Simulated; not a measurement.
The calculation used DFT PBE, scalar-relativistic, plane waves, PAW. Several structures of Nb₂Te₂S were relaxed, and the powder pattern of one of them was computed from 10° to 70° in 2θ (λ = 1.5406 Å; lines under 1 % are left out).

Cu Kα1 powder pattern (kinematic, no thermal factors).
2θ (°) (relative intensity): 10.78 (100), 21.65 (9), 23.41 (52), 25.83 (42), 32.09 (62), 32.72 (2), 40.62 (98), 41.14 (75), 42.65 (19), 44.12 (2), 46.95 (7), 47.87 (8), 49.22 (7), 50.54 (2), 53.11 (14), 53.53 (2), 56.00 (3), 59.19 (32), 61.52 (9), 61.90 (5), 64.91 (6), 66.02 (6), 68.58 (3), 69.30 (13)

Task: Which structure gives it?
A. Space group P-3m1 (No. 164), trigonal, a = 4.385 Å, c = 8.204 Å. Around Nb lie 3 S at 2.63 Å, 4 Te at 2.87–2.92 Å and 3 Nb at 2.90 Å; Te has 4 Nb at 2.87–2.92 Å and 3 S at 3.33 Å; S has 6 Nb at 2.63 Å and 6 Te at 3.33 Å.
B. Space group R-3m (No. 166), trigonal, a = 3.742 Å, c = 30.608 Å. Nb has 3 S at 2.46 Å and 3 Te at 2.89 Å; Te has 3 Nb at 2.89 Å; S is surrounded by 6 Nb at 2.46 Å.
C. Space group Cmmm (No. 65), orthorhombic, a = 6.375 Å, b = 10.965 Å, c = 4.364 Å. Around Nb lie 1 Nb at 2.36 Å, 2 S at 2.48 Å and 2 Te at 2.77 Å; Te is surrounded by 2 Nb at 2.77 Å and 2 Te at 3.19 Å; S has 4 Nb at 2.48 Å.

Result: A. Its strongest line, at 2θ = 10.78°, has d = λ/(2 sin θ) = 8.203 Å and is the (0 0 1) reflection of the conventional P-3m1 cell with a = 4.385 Å, c = 8.204 Å. The others have their strongest lines at 36.3° (B); 20.3° (C).

The cells needn't be stable.
